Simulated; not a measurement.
RbLuS₂, a known structure type with other elements, at an estimated volume

```yaml
crystal:
  lattice:
    - [3.98159, 0.00000, 0.00000]
    - [-1.99079, 3.44815, 0.00000]
    - [0.00000, -2.29877, 7.58957]
  atoms:
    - { symbol: S, position: [0.23179, 0.46358, 0.69537] }
    - { symbol: S, position: [0.76821, 0.53642, 0.30463] }
    - { symbol: Lu, position: [0.50000, 0.00000, 0.50000] }
    - { symbol: Rb, position: [0.00000, 0.00000, 0.00000] }
```

Method: PBE, no spin polarisation; PAW, plane waves to 420 eV, 8×8×8 Γ-centred mesh, gaussian occupations (width 0.2725 eV), atoms fixed.

- Band edges: Within 0.7 eV of the edges, the states project mainly on S p (92 %) below the gap and on Lu d (70 %) above it.
- Electronic structure: The gap is 2.26 eV, indirect (the least direct gap found is 3.04 eV). A semilocal functional usually gives too small a gap.
- Forces: The largest is on S1 (and as large on other atoms): 0.33 eV/Å, components (0.00, 0.00, -0.33). It makes 57° with the line to a nearest neighbour, Lu3 at 2.74 Å.
- Charges: Bader charges in e: Rb +0.78, Lu +1.93, S -1.35. In the mean Lu gives up most and S takes most.

Origin: a known structure type with other elements, at an estimated volume, so it need not be a known compound. Caveats: wide smearing.

Timing: the run behind this (4 atoms in its input) took 33 s of wall time on one thread (processor not recorded). The program was a development build.
